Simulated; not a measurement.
# Is this BeH2 structure a true minimum?

The structure comes from a generated guess, relaxed at this level; another structure or a mixture of phases may lie lower.

These are results of DFT PBE, scalar-relativistic, plane waves, PAW, not measurements. Settings: cutoff 420 eV, Γ-centred mesh 6×6×6 on the computed 6-atom cell, Gaussian smearing of 0.02 eV; no spin polarisation.

The cell below (6 atoms, space group Fd-3m (No. 227)) is relaxed within its symmetry.

```cif
data_structure
_symmetry_space_group_name_H-M 'P 1'
_symmetry_Int_Tables_number 1
_cell_length_a 4.6026
_cell_length_b 4.6026
_cell_length_c 4.6026
_cell_angle_alpha 60.000
_cell_angle_beta 60.000
_cell_angle_gamma 60.000
_cell_volume 68.94
loop_
_atom_site_label
_atom_site_type_symbol
_atom_site_fract_x
_atom_site_fract_y
_atom_site_fract_z
_atom_site_occupancy
Be1 Be 0.25000 0.25000 0.25000 1
Be2 Be 0.00000 0.00000 0.00000 1
H1 H 0.12500 0.12500 0.62500 1
H2 H 0.62500 0.12500 0.12500 1
H3 H 0.12500 0.12500 0.12500 1
H4 H 0.12500 0.62500 0.12500 1
```

For the test a repeat of it with 12 atoms (edges 4.60, 4.60, 7.97 Å) was strained at random (σ = 1.5 % a component), the atoms were moved at random (σ = 0.15 Å), and all was relaxed again on a coarse 4×4×4 mesh (in the run’s order of axes) with 0.10 eV smearing, with no symmetry imposed.

Q: What happens?

A: It doesn't return. The energy falls by 50 meV/atom on that mesh, the volume changes by -28.0 %, and the end has space group Cc (No. 9) at a loose tolerance. Relaxed again on a 6×6×4 mesh with 0.02 eV smearing, the new structure lies 51 meV/atom below the first (mesh in the axes of the run's cell; the cell below is made exact in the group named). Space group Cc (No. 9), monoclinic, a = 6.989 Å, b = 4.208 Å, c = 7.108 Å, β = 108.7°. Around Be on its first site lie 4 H at 1.43–1.44 Å; Be on its second site is surrounded by 4 H at 1.43 Å; H on its first site has 2 Be at 1.43–1.44 Å; H on its second site is surrounded by 2 Be at 1.43 Å; 2 more sites not described.

```cif
data_structure
_symmetry_space_group_name_H-M 'Cc'
_symmetry_Int_Tables_number 9
_cell_length_a 6.9894
_cell_length_b 4.2081
_cell_length_c 7.1077
_cell_angle_alpha 90.000
_cell_angle_beta 108.673
_cell_angle_gamma 90.000
_cell_volume 198.05
loop_
_atom_site_label
_atom_site_type_symbol
_atom_site_symmetry_multiplicity
_atom_site_Wyckoff_symbol
_atom_site_fract_x
_atom_site_fract_y
_atom_site_fract_z
_atom_site_occupancy
Be1 Be 4 a 0.87446 0.72031 0.87527 1
Be2 Be 4 a 0.24985 0.70818 0.00039 1
H1 H 4 a 0.06207 0.80382 0.02339 1
H2 H 4 a 0.82105 0.39160 0.86716 1
H3 H 4 a 0.21772 0.60660 0.41886 1
H4 H 4 a 0.90263 0.79233 0.68986 1
```

Wall time of the runs, where recorded: PBE single point (12 atoms), 1.8 s; PBE cell relaxation (3 runs, 6 to 12 atoms), 1.7 s to 1.7 min each. They ran on one thread of Arm Neoverse V2. Launch command: `dft run input.yaml --threads 1 --pin off --max-ram 2560MiB --backend cpu --events-out ev --progress --plain --runs-dir out`. This isn't a like-for-like benchmark. The hosts were shared, and the program was a development build.
